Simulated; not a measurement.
## Polymorphs of Na2Hf2Cd

These are results of DFT PBE, scalar-relativistic, plane waves, PAW, not measurements. Settings: cutoff 420 eV, Γ-centred meshes spaced at most about 0.3 Å⁻¹, and about 0.25 Å⁻¹ or finer for metals (2π included), Gaussian smearing. No spin polarisation.

The zero of energy is the elements' standard structures at the same level; no fitted shifts are applied.

Temperature and zero-point effects are left out. The comparison covers the computed candidates alone. Spin–orbit coupling, which can matter for Hf, is left out.

Invented guesses were relaxed alike, and ends that match in structure were merged. ΔE counts from the first row. Coordination counts all near atoms (those within 1.25 times the shortest distance at each site; a plus sign parts nearer from farther groups).

| # | reached from | type and space group | atoms | Å³/atom | coordination | ΔE (meV/atom) | gap on mesh (eV) |
| --- | --- | --- | --- | --- | --- | --- | --- |
| 1 | Ba2RuN2 type (I4/mmm) | I4/mmm (No. 139) | 5 | 25.8 | Na 12, Hf 8+4, Cd 12 | 0 | 0.00 |
| 2 | La2Co2I type (P6_3/mmc) | P6_3/mmc (No. 194) | 10 | 25.3 | Na 12, Hf 9+3, Cd 12 | 44 | 0.00 |
| 3 | Dy2InNi2 type (Cmmm) | Cmmm (No. 65) | 5 | 25.2 | Na 4+5, Hf 7+4, Cd 10+2 | 339 | 0.00 |

The lowest: Space group I4/mmm (No. 139), tetragonal, a = 3.152 Å, c = 25.978 Å. Around Na lie 4 Na at 3.15 Å, 4 Cd at 3.40 Å and 4 Hf at 3.68 Å; Hf has 8 Hf at 3.00–3.15 Å and 4 Na at 3.68 Å; Cd is surrounded by 4 Cd at 3.15 Å and 8 Na at 3.40 Å. Its energy over the elements is +0.12 eV/atom. A positive value: parting into the elements would lower its energy. An observed structure of this formula, if there is one, may be missing.

```cif
data_structure
_symmetry_space_group_name_H-M 'I4/mmm'
_symmetry_Int_Tables_number 139
_cell_length_a 3.1521
_cell_length_b 3.1521
_cell_length_c 25.9776
_cell_angle_alpha 90.000
_cell_angle_beta 90.000
_cell_angle_gamma 90.000
_cell_volume 258.10
loop_
_atom_site_label
_atom_site_type_symbol
_atom_site_symmetry_multiplicity
_atom_site_Wyckoff_symbol
_atom_site_fract_x
_atom_site_fract_y
_atom_site_fract_z
_atom_site_occupancy
Na1 Na 4 e 0.00000 0.00000 0.09859 1
Hf1 Hf 4 e 0.50000 0.50000 0.21146 1
Cd1 Cd 2 b 0.50000 0.50000 0.00000 1
```

The second: Space group P6_3/mmc (No. 194), hexagonal, a = 3.219 Å, c = 28.215 Å. Na is surrounded by 6 Na at 3.22 Å, 3 Cd at 3.40 Å and 3 Hf at 3.55 Å; Hf is surrounded by 3 Hf at 3.01 Å, 6 Hf at 3.22 Å and 3 Na at 3.55 Å; Cd has 6 Cd at 3.22 Å and 6 Na at 3.40 Å. Counting all near atoms, the first has Na 12, Hf 8+4, Cd 12 and the second has Na 12, Hf 9+3, Cd 12. Cells relaxed within their symmetry can be saddle points. Some types were kept out of the candidates beforehand, so the set may lack a known form.
